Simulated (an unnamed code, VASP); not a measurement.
# AlN (AlN (10-10), 8 units) in two plane-wave programs, part 2 of 2

Wanted: the spread between two codes on one cell, functional and k mesh. Of the first pair: The cell is taken from a series of runs on this material, whose earlier steps may have relaxed, scaled, displaced or heated it; both programs get it as it stands.

VASP 6.6.1 and the unnamed code.

So far: Set-up; VASP: single point, PBE, pair 1; the unnamed code: single point, PBE, pair 1; Side by side.

## 5. The unnamed code: relaxation, PBE

Level of this step: the unnamed code beside VASP: Kohn-Sham DFT, plane waves, PBE (unnamed code).

The two programs are compared at the cell with which this relaxation starts, whose forces are those of its first step.

The structure compared here is the start of the unnamed-code relaxation; VASP solves that cell, so the two are compared at the walk's first step.

File input.yaml:

```yaml
crystal:
  lattice:
    - [3.11, 0.0, 0.0]
    - [0.0, 4.98, 0.0]
    - [0.0, 0.0, 37.751152709]
  atoms:
    - { symbol: Al, position: [0.0, 0.0, 0.2384033163] }
    - { symbol: "N", position: [0.0, 0.382, 0.2384033163] }
    - { symbol: Al, position: [0.5, 0.5, 0.262184833] }
    - { symbol: "N", position: [0.5, 0.882, 0.262184833] }
    - { symbol: Al, position: [0.5, 0.0, 0.3097478664] }
    - { symbol: "N", position: [0.5, 0.382, 0.3097478664] }
    - { symbol: Al, position: [0.0, 0.5, 0.3335293831] }
    - { symbol: "N", position: [0.0, 0.882, 0.3335293831] }
    - { symbol: Al, position: [0.0, 0.0, 0.3810924165] }
    - { symbol: "N", position: [0.0, 0.382, 0.3810924165] }
    - { symbol: Al, position: [0.5, 0.5, 0.4048739332] }
    - { symbol: "N", position: [0.5, 0.882, 0.4048739332] }
    - { symbol: Al, position: [0.5, 0.0, 0.4524369666] }
    - { symbol: "N", position: [0.5, 0.382, 0.4524369666] }
    - { symbol: Al, position: [0.0, 0.5, 0.4762184833] }
    - { symbol: "N", position: [0.0, 0.882, 0.4762184833] }
    - { symbol: Al, position: [0.0, 0.0, 0.5237815167] }
    - { symbol: "N", position: [0.0, 0.382, 0.5237815167] }
    - { symbol: Al, position: [0.5, 0.5, 0.5475630334] }
    - { symbol: "N", position: [0.5, 0.882, 0.5475630334] }
    - { symbol: Al, position: [0.5, 0.0, 0.5951260668] }
    - { symbol: "N", position: [0.5, 0.382, 0.5951260668] }
    - { symbol: Al, position: [0.0, 0.5, 0.6189075835] }
    - { symbol: "N", position: [0.0, 0.882, 0.6189075835] }
    - { symbol: Al, position: [0.0, 0.0, 0.6664706169] }
    - { symbol: "N", position: [0.0, 0.382, 0.6664706169] }
    - { symbol: Al, position: [0.5, 0.5, 0.6902521336] }
    - { symbol: "N", position: [0.5, 0.882, 0.6902521336] }
    - { symbol: Al, position: [0.5, 0.0, 0.737815167] }
    - { symbol: "N", position: [0.5, 0.382, 0.737815167] }
    - { symbol: Al, position: [0.0, 0.5, 0.7615966837] }
    - { symbol: "N", position: [0.0, 0.882, 0.7615966837] }
kpoints:
  mp_grid: { grid: [8, 6, 1] }
hamiltonian:
  xc: pbe
scf:
  occupations: { method: fixed }
  convergence: { dr2_threshold: 1.0e-09 }
efield:
  axis: 3
  dipole_correction: true
  ramp_position: 0.97
  ramp_width: 0.06
relax:
  f_tol: 0.003
  max_steps: 100
output:
  write_potential: true
  write_density: true
  volumetric_format: npy
```

The run is started by

```sh
dft run input.yaml --threads 4 --pin off --max-ram 16384MiB --backend cpu --events-out ev --progress --plain --runs-dir out
```

Numbers of over 12 decimals in the logs are rounded to 6 here.

Output:

```text
[...]
Crystal: 32 atoms, lattice volume = 584.682 Å³
Basis set: ecut = 420 eV, 11461 PW (Γ), exchange–correlation on 48×72×512 points (8 copies of the dense FFT grid, shifted against one another)
Bands: 96, of which v1, the nominal top of the filled ones, is band 64 counted from 1 (63 counted from 0)
Symmetry: 2 space group operations
k-points: 20 of 48 (time reversal used)
[...]
- { symbol: N, position: [0.0, 0.881610, 0.476120] }
[...]
- { symbol: Al, position: [0.0, -0.00320692, 0.668597] }
    - { symbol: N, position: [0.0, 0.380841, 0.668047] }
    - { symbol: Al, position: [0.5, 0.501660, 0.691275] }
    - { symbol: N, position: [0.5, 0.881950, 0.692420] }
    - { symbol: Al, position: [0.5, -0.00686548, 0.742559] }
    - { symbol: N, position: [0.5, 0.375796, 0.740340] }
    - { symbol: Al, position: [0.0, 0.525513, 0.757614] }
    - { symbol: N, position: [0.0, 0.878300, 0.763604] }
[key lines of the parts left out:]
Fermi energy:    1.845274 eV
Dipole field:    D = -0.000000 V/Å  (p = -0.000000 e·Å, saw-weighted, corrected)
Work function:   Φ+ = 5.6687 eV   Φ− = 5.6687 eV
```

Elapsed: 4.3 min, on 4 threads of Arm Neoverse V1, shared host; peak memory 1.7 GiB.

## 6. VASP: single point, PBE, start cell, pair 2

The same cell, functional and mesh now go to VASP, with its own data sets.

File INCAR:

```
SYSTEM = AlN
PREC = Accurate
ENCUT = 520
EDIFF = 1E-06
NELM = 120
ISMEAR = 0
SIGMA = 0.01
LREAL = Auto
ALGO = Normal
GGA = PE
NBANDS = 88
LORBIT = 11
LWAVE = .FALSE.
LCHARG = .FALSE.
ISIF = 2
LDIPOL = .TRUE.
IDIPOL = 3
DIPOL = 0.5 0.5 0.5
LVHAR = .TRUE.
LASPH = .TRUE.
GGA_COMPAT = .FALSE.
EFERMI = MIDGAP
NELMDL = -8
KPAR = 4
```

File POSCAR:

```
AlN
1.0
    3.1100000000      0.0000000000      0.0000000000
    0.0000000000      4.9800000000      0.0000000000
    0.0000000000      0.0000000000     37.7511527090
Al N
16 16
Direct
    0.0000000000      0.0000000000      0.2384033163
    0.5000000000      0.5000000000      0.2621848418
    0.5000000000      0.0000000000      0.3097478662
    0.0000000000      0.5000000000      0.3335293917
    0.0000000000      0.0000000000      0.3810924162
    0.5000000000      0.5000000000      0.4048739417
    0.5000000000      0.0000000000      0.4524369661
    0.0000000000      0.5000000000      0.4762184916
    0.0000000000      0.0000000000      0.5237815161
    0.5000000000      0.5000000000      0.5475630416
    0.5000000000      0.0000000000      0.5951260660
    0.0000000000      0.5000000000      0.6189075915
    0.0000000000      0.0000000000      0.6664706160
    0.5000000000      0.5000000000      0.6902521415
    0.5000000000      0.0000000000      0.7378151659
    0.0000000000      0.5000000000      0.7615966914
    0.0000000000      0.3820000000      0.2384033163
    0.5000000000      0.8820000000      0.2621848418
    0.5000000000      0.3820000000      0.3097478662
    0.0000000000      0.8820000000      0.3335293917
    0.0000000000      0.3820000000      0.3810924162
    0.5000000000      0.8820000000      0.4048739417
    0.5000000000      0.3820000000      0.4524369661
    0.0000000000      0.8820000000      0.4762184916
    0.0000000000      0.3820000000      0.5237815161
    0.5000000000      0.8820000000      0.5475630416
    0.5000000000      0.3820000000      0.5951260660
    0.0000000000      0.8820000000      0.6189075915
    0.0000000000      0.3820000000      0.6664706160
    0.5000000000      0.8820000000      0.6902521415
    0.5000000000      0.3820000000      0.7378151659
    0.0000000000      0.8820000000      0.7615966914
```

File KPOINTS:

```
Automatic mesh
0
Gamma
8 6 1
0 0 0
```

PAW data sets: Al and N (PBE family, release 64).

The run is started by

```sh
mpirun -np 4 vasp_std
```

Output:

```text
[... set-up lines as in an earlier step ...]
 entering main loop
       N       E                     dE             d eps       ncg     rms          rms(c)
DAV:   1     0.810760651919E+03    0.81076E+03   -0.55423E+04  3584   0.123E+03
DAV:   2    -0.147301695999E+03   -0.95806E+03   -0.91131E+03  4704   0.277E+02
DAV:   3    -0.270475081571E+03   -0.12317E+03   -0.12186E+03  4408   0.101E+02
DAV:   4    -0.274711487051E+03   -0.42364E+01   -0.42221E+01  4320   0.220E+01
[...]
DAV:  29    -0.233021530250E+03   -0.41387E-05   -0.86421E-08  2784   0.109E-03    0.294E-04
DAV:  30    -0.233021534169E+03   -0.39188E-05   -0.13515E-07  2616   0.535E-04    0.129E-04
DAV:  31    -0.233021534958E+03   -0.78964E-06   -0.21687E-08  2736   0.275E-04
   1 F= -.23302153E+03 E0= -.23302153E+03  d E =0.000000E+00
```

OUTCAR, selected parts (step 6):

```text
  Total        7.7110377     -1.5113996      4.4782361      0.0000000      0.0000000      0.0000000
  in kB       21.1301928     -4.1416170     12.2714992      0.0000000      0.0000000      0.0000000
  external PRESSURE =       9.7533583 kB  Pullay stress =       0.0000000 kB

 POSITION                                       TOTAL-FORCE (eV/Angst)
 -----------------------------------------------------------------------------------
      0.00000      0.00000      9.00000         0.000000      1.844951      1.747528
      1.55500      2.49000      9.89778         0.000000     -1.082993     -1.643916
      1.55500      0.00000     11.69334         0.000000      0.470443      0.208132
      0.00000      2.49000     12.59112         0.000000     -0.159792     -0.128307
      0.00000      0.00000     14.38668         0.000000      0.067947      0.040797
      1.55500      2.49000     15.28446         0.000000     -0.019585     -0.014753
      1.55500      0.00000     17.08002         0.000000      0.017468     -0.002646
      0.00000      2.49000     17.97780         0.000000      0.007181     -0.007104
      0.00000      0.00000     19.77336         0.000000      0.007181      0.007104
      1.55500      2.49000     20.67114         0.000000      0.017468      0.002646
      1.55500      0.00000     22.46669         0.000000     -0.019585      0.014753
      0.00000      2.49000     23.36447         0.000000      0.067947     -0.040797
      0.00000      0.00000     25.16003         0.000000     -0.159792      0.128307
      1.55500      2.49000     26.05781         0.000000      0.470443     -0.208132
[...]
-----------------------------------------------------------------------------------
    total drift:                                0.000000      0.017103      0.000003

  FREE ENERGIE OF THE ION-ELECTRON SYSTEM (eV)
  ---------------------------------------------------
  free  energy   TOTEN  =      -233.0215349585 eV

  energy  without entropy=     -233.0215349585  energy(sigma->0) =     -233.02153496

[... 2 parts as in an earlier step ...]

[... 1 further part left out ...]
[key lines of the parts left out:]
E-fermi :   2.5228
```

## 7. Comparison

Forces on 7 of the 32 atoms, those with the largest forces and the largest differences (eV/Å; atoms numbered as in POSCAR):

| atom | unnamed code x, y, z | VASP x, y, z |
| --- | --- | --- |
| Al1 | 0.000, 1.855, 1.731 | 0.000, 1.845, 1.748 |
| Al2 | 0.000, -1.094, -1.644 | 0.000, -1.083, -1.644 |
| Al15 | 0.000, -1.094, 1.644 | 0.000, -1.083, 1.644 |
| Al16 | 0.000, 1.855, -1.731 | 0.000, 1.845, -1.748 |
| N18 | 0.000, -0.332, -1.198 | 0.000, -0.347, -1.192 |
| N31 | 0.000, -0.332, 1.198 | 0.000, -0.347, 1.192 |
| N32 | 0.000, -0.820, -0.246 | 0.000, -0.809, -0.255 |

The forces differ by 5.0 meV/Å r.m.s., which is 1.0 % of the r.m.s. force of 0.525 eV/Å (both taken over all components). Where the cell holds vacuum, a pressure given here is an average over it and none of the material.

## 8. The unnamed code: relaxation, PBE

This run makes the geometry at which the two programs are then compared.

The structure compared here is the end of the unnamed-code relaxation.

This is the run of step 5 again, met here at its other cell.

## 9. VASP: single point, PBE, relaxed atoms in a fixed cell, pair 3

The same cell, functional and mesh now go to VASP, with its own data sets.

INCAR is that of step 6.

File POSCAR:

```
AlN
1.0
    3.1100000000      0.0000000000      0.0000000000
    0.0000000000      4.9800000000      0.0000000000
    0.0000000000      0.0000000000     37.7511527090
Al N
16 16
Direct
    0.0000000000      0.0255130113      0.2423856484
    0.5000000000      0.4931345275      0.2574407462
    0.5000000000      0.0016597222      0.3087250906
    0.0000000000      0.4967930868      0.3314025358
    0.0000000000      0.9993861250      0.3799704457
    0.5000000000      0.4985092362      0.4038160413
    0.5000000000      0.9988892472      0.4519223876
    0.0000000000      0.4987675443      0.4759812348
    0.0000000000      0.9987675443      0.5240187643
    0.5000000000      0.4988892472      0.5480776114
    0.5000000000      0.9985092362      0.5961839578
    0.0000000000      0.4993861250      0.6200295534
    0.0000000000      0.9967930868      0.6685974634
    0.5000000000      0.5016597222      0.6912749084
    0.5000000000      0.9931345275      0.7425592528
    0.0000000000      0.5255130113      0.7576143507
    0.0000000000      0.3782997460      0.2363957132
    0.5000000000      0.8757960605      0.2596598418
    0.5000000000      0.3819497305      0.3075802045
    0.0000000000      0.8808410904      0.3319531236
    0.0000000000      0.3816954288      0.3796564628
    0.5000000000      0.8815153060      0.4040158476
    0.5000000000      0.3816404024      0.4517649830
    0.0000000000      0.8816097346      0.4761196628
    0.0000000000      0.3816097347      0.5238803362
    0.5000000000      0.8816404024      0.5482350160
    0.5000000000      0.3815153060      0.5959841514
    0.0000000000      0.8816954288      0.6203435363
    0.0000000000      0.3808410904      0.6680468754
    0.5000000000      0.8819497305      0.6924197945
    0.5000000000      0.3757960605      0.7403401572
    0.0000000000      0.8782997460      0.7636042859
```

KPOINTS is that of step 6.

The run is started by

```sh
mpirun -np 4 vasp_std
```

Output:

```text
[... set-up lines as in an earlier step ...]
 entering main loop
       N       E                     dE             d eps       ncg     rms          rms(c)
[... 31 cycles as in an earlier step ...]
   1 F= -.23397135E+03 E0= -.23397135E+03  d E =0.000000E+00
```

Parts of OUTCAR (step 9):

```text
[... 6 parts as in an earlier step ...]

[... 1 further part left out ...]
[key lines of the parts left out:]
E-fermi :   2.6636
```

## 10. Differences

Both answers:

| quantity | unnamed code | VASP | difference |
| --- | --- | --- | --- |
| gap on the k mesh (eV) | 2.778 | 2.772 | +0.006 |

The largest component of a force difference here is 18 meV/Å. A gap on the mesh is an upper bound, since the band edges may lie between its points. Where the cell holds vacuum, a pressure given here is an average over it and none of the material.

## 11. What came out

```
difference in gap on the k mesh (single point, PBE, pair 1)                                : 0.0066 eV
r.m.s. force difference (single point, PBE, start cell, pair 2)                            : 0.96 % of the r.m.s. force
difference in gap on the k mesh (single point, PBE, relaxed atoms in a fixed cell, pair 3) : 0.0064 eV
```

The r.m.s. force difference is 0.96 % of the r.m.s. force (single point, PBE, start cell, pair 2), within the 3 % picked in this series as the mark of a large difference. Pairs 1 and 3 hold one cell, so they aren't independent. Such differences can come from data sets, numerical settings and the points named under the comparisons, not from the functional's error against experiment.

[Lines on the potential files, build, host, timing and source positions are cut from VASP's logs without a mark.]

[Logs are printed without paths, hosts, clocks, repeated set-up lines and the standing remarks that a program may print on its own settings, such as how far it seeks lower states.]

[Hosts, paths, dates, database ids (printed as entryN), source tags and the programs' standing remarks are cut or masked in the printed files.]

[VASP runs that did not converge can be left out without a line of their own.]
